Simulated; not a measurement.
**LaSe (rocksalt): zero-pressure volume and bulk modulus with revPBE**

The task here is to estimate one member of a computed series from the others.

Program: an electronic-structure code. Level of theory: DFT revPBE, scalar-relativistic, plane waves, PAW. These are calculated values, not measurements.

3 further runs of the same task are left out: 2 for a known fault of the program, 1 that didn't finish.

**The structure to begin with**

The structure is cubic, space group Fm-3m (No. 225). The conventional cell has a = 6.048 Å, b = 6.048 Å, c = 6.048 Å, α = 90.00°, β = 90.00°, γ = 90.00°. Around La (site symmetry m-3m) lie 6 Se at 3.02 Å. Around Se (site symmetry m-3m) lie 6 La at 3.02 Å.

Coordinates:

```
CELL_PARAMETERS angstrom
0.00000 3.02400 3.02400
3.02400 0.00000 3.02400
3.02400 3.02400 0.00000
ATOMIC_POSITIONS crystal
La 0.50000 0.50000 0.50000
Se 0.00000 0.00000 0.00000
```

An earlier run on this cell at PBE gave 2.03 GPa at 27.653 Å³/atom (6×6×6 mesh), metallic.

Set-up of the first run:

File input.yaml:

```yaml
crystal:
  lattice:
    - [0.0, 3.0240000793, 3.0240000793]
    - [3.0240000793, 0.0, 3.0240000793]
    - [3.0240000793, 3.0240000793, 0.0]
  atoms:
    - { symbol: La, position: [0.5, 0.5, 0.5] }
    - { symbol: Se, position: [0.0, 0.0, 0.0] }
basis:
  ecutwfc: 420
  ecutrho_ratio: 4
kpoints:
  mp_grid: { grid: [6, 6, 6] }
hamiltonian:
  xc: revpbe
scf:
  occupations: { method: gaussian, width: 0.05 }
output:
  forces: true
  stress: true
  eigenvalues: true
```

On the command line:

```bash
> dft run input.yaml --threads 4 --pin off --max-ram 6144MiB --backend cpu --events-out ev --progress --plain --runs-dir out
```

Steps of the session up to this table: At the given cell; Stepping to 28.264 Å³/atom; Stepping to 28.960 Å³/atom; Volume × 0.98 of the new zero; Volume × 1.02 of the new zero; Volume × 0.96 of the new zero; Volume × 1.04 of the new zero.

One of the session's tables, all rows but one given; the rest of the session is left out.

| volume (Å³/atom) | energy (meV/atom) | pressure (GPa) |
| --- | --- | --- |
| 27.802 | 10.02 | 2.89 |
| 28.381 | 2.40 | 1.36 |
| 28.960 | 0.00 | 0.00 |
| 29.540 | ? | ? |
| 30.119 | 8.70 | -2.31 |

Estimate the missing values for volume (Å³/atom) = 29.540.

Worked estimate for «energy (meV/atom)». A straight line through the neighbours (28.960, 0.00) and (30.119, 8.70) gives 0.00 + (8.70 − 0.00) × (29.540 − 28.960) / (30.119 − 28.960) = 4.35; a parabola fitted to 3 rows on both sides gives 2.10.

**Answer.** energy (meV/atom): 2.27; pressure (GPa): -1.22. In «energy (meV/atom)» the line misses by +2.08 and the parabola by -0.17.

volume (Å³/atom), energy (meV/atom) and a bar:
```
    27.80       10.0 ##############################
    28.38        2.4 #######
    28.96        0.0 
    29.54        2.3 #######
    30.12        8.7 ##########################
```

Wall-clock times with 2 atoms in the input, where recorded: PBE single point, 0.36 s; revPBE single point (7 runs), 0.42 to 0.47 s each. They ran on 4 threads of Intel Xeon Platinum 8488C (Sapphire Rapids). The times give a sense of scale, and aren't a controlled comparison. The hosts were shared, so the times are rough. The program was a development build.
